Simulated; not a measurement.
These are results of an electronic-structure code, DFT PBE, scalar-relativistic, plane waves, PAW, not measurements. Settings: cutoff 420 eV, Γ-centred meshes spaced at most about 0.3 Å⁻¹, and about 0.25 Å⁻¹ or finer for metals (2π included), Gaussian smearing. Collinear spin in cells that started with moments and kept them past the coarse steps, no spin elsewhere.

All energies are static (0 K, no zero-point motion). All come from trial cells, and lower structures may exist.

Question: Which of these relaxed structures of K2WF is the lowest in energy?
1. Space group Cmmm (No. 65), orthorhombic, a = 3.257 Å, b = 4.919 Å, c = 10.766 Å. K has 1 F at 2.23 Å, 4 K at 2.95 Å, 2 K at 3.26 Å, 2 W at 3.55 Å, 4 F at 3.70 Å, 2 F at 3.95 Å, 2 W at 4.00 Å and 1 K at 4.46 Å; W has 4 W at 2.95 Å, 2 W at 3.26 Å, 4 K at 3.55 Å and 4 K at 4.00 Å; F is surrounded by 2 K at 2.23 Å.
2. Space group P4/mmm (No. 123), tetragonal, a = 4.706 Å, c = 6.787 Å. K on its first site has 4 W at 3.33 Å and 2 F at 3.39 Å; K on its second site is surrounded by 4 F at 3.33 Å and 2 W at 3.39 Å; W has 6 K at 3.33–3.39 Å; F is surrounded by 6 K at 3.33–3.39 Å.
3. Space group P6_3/mmc (No. 194), hexagonal, a = 3.037 Å, c = 19.903 Å. K has 3 F at 2.53 Å, 6 K at 3.04 Å, 3 W at 3.61 Å and 1 K at 3.64 Å; W is surrounded by 6 W at 3.04 Å and 6 K at 3.61 Å; around F lie 6 K at 2.53 Å and 6 F at 3.04 Å.
4. Space group Pmmm (No. 47), orthorhombic, a = 2.850 Å, b = 2.969 Å, c = 10.051 Å. K has 2 F at 2.43 Å, 4 K at 2.85–2.97 Å, 4 W at 3.72 Å, 4 F at 3.75 Å, 1 K at 3.85 Å and 4 K at 4.12 Å; W is surrounded by 4 W at 2.85–2.97 Å and 8 K at 3.72 Å; F is surrounded by 4 K at 2.43 Å and 4 F at 2.85–2.97 Å.

Answer: 3. It has space group P6_3/mmc (No. 194); the next, 4, with space group Pmmm (No. 47), lies 155 meV/atom higher. Largest moments: 3 0.3 μB, 4 no spin, 1 0.3 μB, 2 3.9 μB. Counting K or W atoms around F (for each partner element, those within 1.25 times its shortest distance or 1.15 times the sum of covalent radii, where it is the nearest in units of that sum or under 1.3), the lowest has F 6 and the next has F 4.

Spin–orbit coupling, which can matter for W, is left out. In Pmmm an odd number of electrons in the primitive cell allows no gap without spin; a larger cell or a magnetic state could open one. A magnetic state wasn't ruled out in cells without spin, among them Pmmm. Another magnetic order may lie lower. Cells relaxed within their symmetry can be saddle points. Some structure types and database cells were kept out of the candidates from the start, so a known form may be missing.

Timing: 4 of the runs behind this (PBE cell relaxation; inputs of 4 to 8 atoms) took 74 s to 5.7 min of wall time each, on one thread of AMD EPYC 7R32 (Zen 2). Launch command: `dft run input.yaml --threads 1 --pin off --max-ram 2560MiB --backend cpu --events-out ev --progress --plain --runs-dir out`. The hosts were shared, and the program was a development build.
